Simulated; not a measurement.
# Structure relaxation of WC

The calculation used DFT PBE, scalar-relativistic, plane waves, PAW. Cutoff 420 eV, Γ-centred k mesh, Gaussian smearing, no spin polarisation in the final step.

This is the end of a relaxation of cell and atoms.

```yaml
crystal:
  lattice:
    - [3.12487, 0.00000, 0.00000]
    - [-1.56243, 2.70622, 0.00000]
    - [0.00000, 0.00000, 5.99549]
  atoms:
    - { symbol: W, position: [0.33333, 0.66667, 0.02548] }
    - { symbol: W, position: [0.66667, 0.33333, 0.52548] }
    - { symbol: C, position: [0.33333, 0.66667, 0.35662] }
    - { symbol: C, position: [0.66667, 0.33333, 0.85662] }
```

The zero of energy is the elements' standard structures at the same level; no fitted shifts are applied.

(1) What space group does it have?

(2) How far does it lie from the elements in energy?

(3) Is it a metal?

Results:

(1) P6_3mc (No. 186). Conventional cell: a = 3.125 Å, c = 5.995 Å. W is coordinated by 4 C at 1.99–2.07 Å; around C lie 4 W at 1.99–2.07 Å.

(2) 0.49 eV/atom.

(3) Yes, bands cross the Fermi level on the 18×18×8 mesh.

The final run used a 18×18×8 mesh on its 4-atom cell and 0.10 eV smearing. For metals, differences of a few meV/atom aren't resolved. Spin–orbit coupling is left out. The cell came from a trial start, so WC may not exist in this structure.

Run times: 5 timed runs behind this took 2.5 s to 4.6 min of wall time each (median 4 s), on one thread (processor not recorded). For example: PBE single point, 4 s; PBE cell relaxation (2 runs), 48 s to 4.6 min each. Each time covers all that its run computed. The program was a development build.
